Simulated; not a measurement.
Level of theory: DFT PBE, scalar-relativistic, plane waves, PAW. Settings of the last relaxation (8-atom cell): 420 eV, 4×4×4 k points, Gaussian smearing of 0.02 eV, no spin polarisation.

Energies over the elements count from the elements' standard structures at the same level, with no fitted energy shifts.

Question: Give a relaxed trial structure of a cubic semiconductor with formula Zn3CdTe4, with a gap near 0.9 eV, a formation energy near −0.46 eV/atom and about 31 Å³ per atom, in a cell of 8 atoms. Its symmetry should be P-43m (No. 215).

Answer: Zn3CdTe4, space group P-43m (No. 215). Zn is surrounded by 4 Te at 2.69 Å; Cd has 4 Te at 2.82 Å; Te is surrounded by 3 Zn at 2.69 Å and 1 Cd at 2.82 Å.

```xyz
8
Lattice="6.2876 0.0000 0.0000 0.0000 6.2876 0.0000 0.0000 0.0000 6.2876" Properties=species:S:1:pos:R:3 pbc="T T T"
Zn    3.1438    0.0000    0.0000
Zn    0.0000    0.0000    3.1438
Zn    0.0000    3.1438    0.0000
Cd    3.1438    3.1438    3.1438
Te    4.7744    1.5132    4.7744
Te    4.7744    4.7744    1.5132
Te    1.5132    1.5132    1.5132
Te    1.5132    4.7744    4.7744
```

* Volume per atom: 31.07 Å³
* Density: 5.47 g/cm³
* Energy over the elements: −0.457 eV/atom
* Gap on the 4×4×4 mesh of the 8-atom cell: 0.89 eV

The structure comes from a generated guess, relaxed at this level; another structure or a mixture of phases may lie lower. Other answers may fit too; this one was computed.

Spin–orbit coupling, which can matter for Te, is left out. Kohn–Sham gaps at this level usually fall short of measured ones. The missing spin–orbit coupling can work the other way here. The reference form of Te is held partly by dispersion forces, which this level lacks. A structure relaxed within its symmetry needn't be a true minimum.

Wall time of the runs with 8 atoms in the input, where recorded: PBE single point, 4.5 s; PBE cell relaxation, 12 s. They ran on 4 threads of Arm Neoverse V1. Launch command: `dft run input.yaml --threads 4 --pin off --max-ram 8192MiB --backend cpu --events-out ev --progress --plain --runs-dir out`. Each time covers all that its run computed. The hosts were shared with other jobs. The program was a development build.
